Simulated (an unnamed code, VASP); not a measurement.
**Ni in VASP and in the unnamed code**

```
Ni
1.0
     0.00000    2.59782    2.59782
     2.59782    0.00000    2.59782
     2.59782    2.59782    0.00000
Ni
2
Cartesian
  0.6495 0.6495 0.6495
  4.5462 4.5462 4.5462
```

Alike in both runs: task single point; functional PBEsol; k mesh 12 × 12 × 12; occupations fermi-dirac, width 0.1 eV; no spin polarisation.

|  | VASP | unnamed code |
| --- | --- | --- |
| version | VASP 6.6.1 | unnamed code |
| potentials or method | VASP PAW PBE potentials, release 64 (Ni) | plane waves (420 eV) with PAW, scalar-relativistic |
| plane-wave cutoff (eV) | 520 | 420 |
| valence electrons in the cell | 20 | 36 |

|  | VASP | unnamed code | unnamed code less VASP |
| --- | --- | --- | --- |
| pressure (GPa) | -9.2 | -9.3 | -0.12 |

The two sets of potentials don't hold the same shells in valence. The unnamed code warned: «pseudo_functional_mismatch».

Caveats: the PAW data sets were made with another functional, which shifts forces and pressure a little (VASP); the run has no spin polarisation. Spin polarisation is off, so any magnetic state and its effect on volume and gap are missing.

Time and hardware:

- unnamed code: 1.7 s of wall time on 2 threads of an Arm Neoverse V1.

Each time is that of a single run on a host shared with other jobs, which can slow it. A time includes anything else that the run computed. The unnamed code was a development build.
